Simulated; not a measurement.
Input

```yaml
crystal:
  lattice:
    - [0.0, 2.5222377745, 2.5222377745]
    - [2.5222377745, 0.0, 2.5222377745]
    - [2.5222377745, 2.5222377745, 0.0]
  atoms:
    - { symbol: Fe, position: [0.125, 0.125, 0.125], spin: 1.846 }
    - { symbol: Fe, position: [0.875, 0.875, 0.875], spin: -1.846 }
hamiltonian:
  xc: r2scan
  pseudopotentials:
    kind: paw
    paw:
      Fe: "pseudopotentials/Fe.paw"
basis:
  ecutwfc: 500
  fft_grid_basis: typed
kpoints:
  mp_grid: { grid: [18, 18, 18], shift: [0, 0, 0] }
magnetization:
  spin_polarized: true
scf:
  occupations: { method: fermi_dirac, width: 0.05 }
output:
  write_density: true
  write_potential: true
  elf: true
  volumetric_format: npy
```

Output

```
Engine: dft, x86_64-unknown-linux-gnu
Pseudopotentials: kind: paw
Pseudopotential: Fe, paw, valence charge 16, recommended cutoff 500 eV (meta_gga) 
Functional definition: r2SCAN
  parameter k0 = 0.174
  parameter k1 = 0.065
  parameter a1 = 4.9479
  exchange = r2scan_x(k0 = k0, k1 = k1, a1 = a1)
  correlation = r2scan_c
Crystal: 2 atoms, lattice volume = 32.091 Å³
Basis set: ecut = 500 eV, 869 PW (Γ), exchange–correlation on 108×108×108 points (64 copies of the dense FFT grid, shifted against one another)
Bands: 22, of which v1, the nominal top of the filled ones, is band 16 counted from 1 (15 counted from 0)
Symmetry: 24 space group operations
Space group: F-43m (ITA 216), of the structure as read, at distance tolerance 3.2e-5 Å
Magnetic group: BNS 227.130 (UNI 1632), of the structure as read, at distance tolerance 3.2e-5 Å
k-points: 195 of 5832 (time reversal used)
Non-local potential: Fe, projectors of the file, l = 0: 3, l = 1: 2, l = 2: 3, l = 3: 1
PAW form: soft (Blöchl's): semilocal exchange-correlation on the pseudo side does not see the compensation charge
PAW frozen core: Fe, regenerated for the run's functional (the file was generated under x = pbe(κ = 0.804, μ = 0.2195149727645171), c = pbe(β = 0.06672455060314922))
PAW one-centre angular grid: Fe, 590 points (default); XC on 160 Gauss nodes
Initial density: superposition of atomic densities (chi_scale 0.1, normalization cell)
Starting moments: Σ|m| = 3.692 μB on 2 of 2 sites
Starting magnetic order: antiferromagnet; an inversion exchanges its spin sublattices: spin-degenerate at every k-point
Initial wavefunctions: pseudopotential atomic-orbital guess
Functional: x = r2scan, c = r2scan; τ floored in thin density (d = 2e-4 eV/Å³)
iter 1 solved again at ethr=2.17e-3 eV; its pass at ethr=3.10e-3 eV (dr2=6.94e-1 eV) is discarded
SCF iter   1: F=—  HF=-8966.458655 eV  |F-HF|=—  |Δ(HF+E_count)|=         —  Δρ=3.97e-2 (↑3.97e-2 ↓3.97e-2)  dr2=9.29e-1  dr2_τ=1.36e-2  dr2_m=4.67e-2  M=-0.000 μB ∫|m|=3.725 μB  β_m=0.30  ethr=2.17e-3  ⟨swp⟩=2.6  Hψ=51974  notcnv=0
Mixer restart at iter 1: flushing history
spin=Collinear: Kerker preconditioning applied to the charge; magnetization (m = ρ↑ − ρ↓) channel mixes plain (no charge-response kernel on spin).
...
an SCF towards the filling of the open d shells in which the orbitals that avoid the neighbouring atoms hold both spins ahead of the others, with the run's symmetry operations kept, reached no lower state that the run goes on to. This is no proof of a minimum
WARN: the starting moments, 3.692 μB in size (2 sites), cancel, and the state that the SCF closed on does not: its net magnetisation is 1.8e0 μB in size, over 0.1 of its absolute magnetisation of 3.7e0 μB. That can be the system's own (a ferrimagnet, charge order, parts that are not each other's image, a moment on a site that was given none, an odd count of electrons). If an antiferromagnet was meant, this may not be its state of lowest energy; this SCF does not show which is lower. To compare, run with the total held at zero (magnetization.initial_magnetization: 0 with magnetization.spin_locking.lock_magnetization: hard), from starting moments near the sizes expected that add up to zero. This SCF took its magnetisation from a saved state (the deck's checkpoint.read, a session's seed or a resume), or from the single point or search that the run made first, and not from the starting moments. Where the run's atoms have moved since that state, how it is taken is a key of its own (checkpoint.density_extrapolation: follow_atoms, where typed, takes the whole of its magnetisation to them with its atoms, but for some exceptions; the density_extrapolation keyword of a session's seed is the same key). To be rid of a resumed run's state, run its deck in a fresh run directory. To be rid of the state of a single point that the run made first, give starting moments in the input or, where a deck that gives them still makes one, type scf.lower_state_search: off. To try another start, run it without that state.
SCF converged after 2 iterations
Magnetization: 1.7142 μB (16.8571 up, 15.1429 down)
Absolute magnetization: 3.8339 μB (∫|ρ↑−ρ↓|, with the PAW one-centre terms)
Spin contamination: 1.0852 ħ² per cell (⟨S²⟩ above its minimum at these occupations)
Per-site moments (μB) at R_I (Å): [(2.4973251254323405, 0.901032819679462), (-0.8506625814337969, 0.901032819679462)]
Free energy (F): -8967.936474 eV
Harris-Foulkes:  -8967.936474 eV  (|F-HF|=9.61e-9)
Internal energy: -8967.919212 eV  (E = F + TS)
E sigma→0 (E₀):  -8967.927843 eV
Entropy (-TS):   -0.017262 eV (-8.631 meV/atom)
Fermi energy:    12.229844 eV
--- Per-component energies (eV) ---
  E_band       = -676.885604
  E_kinetic    = 703.990240
  E_local      = -5524.558603  (includes V_loc(G=0)·N_el)
  E_nonlocal   = 447.633188
  E_hartree    = 2327.422507
  E_xc         = -223.926002
  E_vxc        = -332.996057  (∫ρ·V_xc dr)
  E_paw        = -2761.436720  (= ΣΔE_a)
  E_vpaw       = -650.232505  (= ΣTr[D̂ρ^β])
  E_aug_tail   = 0.000519  (compensation charges beyond the density's cutoff)
  E_vtau       = 24.432018  (kinetic-family band-sum trace: ∫τ·v_τ [+ j·A + Jᵃ·Aᵃ] dr)
  E_ewald      = -3936.465392
  E_core_change = -0.578950  (= ΣΔE_core)
  E_smearing   = -0.017262  (= −TS)
  E_closure    = 0.000000  (closes the sum)
  Σ components = -8967.936474   (vs F -8967.936474, Δ=0.00e0)
--- Band table (eV; the first three rows and the last of 390) ---
  k-point 0 ↑: bands = ["-80.4685", "-77.1647", "-45.1880", "-45.1880", "-45.1880", "-41.9608", "-41.9608", "-41.9608", "5.0520", "8.2918", "8.2918", "8.4217", "8.4217", "8.4217", "10.9067", "10.9067", "10.9067", "13.6988", "13.6988", "25.1655", "25.1655", "25.1655"]
  k-point 1 ↑: bands = ["-80.4684", "-77.1648", "-45.1883", "-45.1883", "-45.1881", "-41.9611", "-41.9606", "-41.9606", "5.1135", "8.2573", "8.2573", "8.4226", "8.4616", "8.4616", "10.8815", "10.9200", "10.9200", "13.6888", "13.6888", "23.6861", "24.6141", "24.6141"]
  k-point 2 ↑: bands = ["-80.4679", "-77.1651", "-45.1889", "-45.1889", "-45.1883", "-41.9618", "-41.9600", "-41.9600", "5.2958", "8.2043", "8.2043", "8.4265", "8.5280", "8.5280", "10.8081", "10.9610", "10.9610", "13.6594", "13.6594", "21.9670", "23.9944", "23.9944"]
  k-point 194 ↓: bands = ["-78.5978", "-76.6030", "-43.4131", "-43.4112", "-43.3549", "-41.3630", "-41.3017", "-41.2996", "8.4917", "9.0859", "9.7793", "9.9166", "10.2421", "10.4256", "11.2841", "12.3805", "13.6131", "14.0322", "14.9312", "15.3054", "15.3504", "16.0223"]
```

Launched by

```sh
dft run input.yaml --threads 1 --pin off --max-ram 3584MiB --backend cpu --events-out ev --progress --plain --runs-dir out
```

On 1 thread of Intel(R) Xeon(R) Platinum 8259CL CPU @ 2.50GHz (Skylake/Cascade Lake) (shared host) this took about 700 s of wall time and 680 s of CPU time.
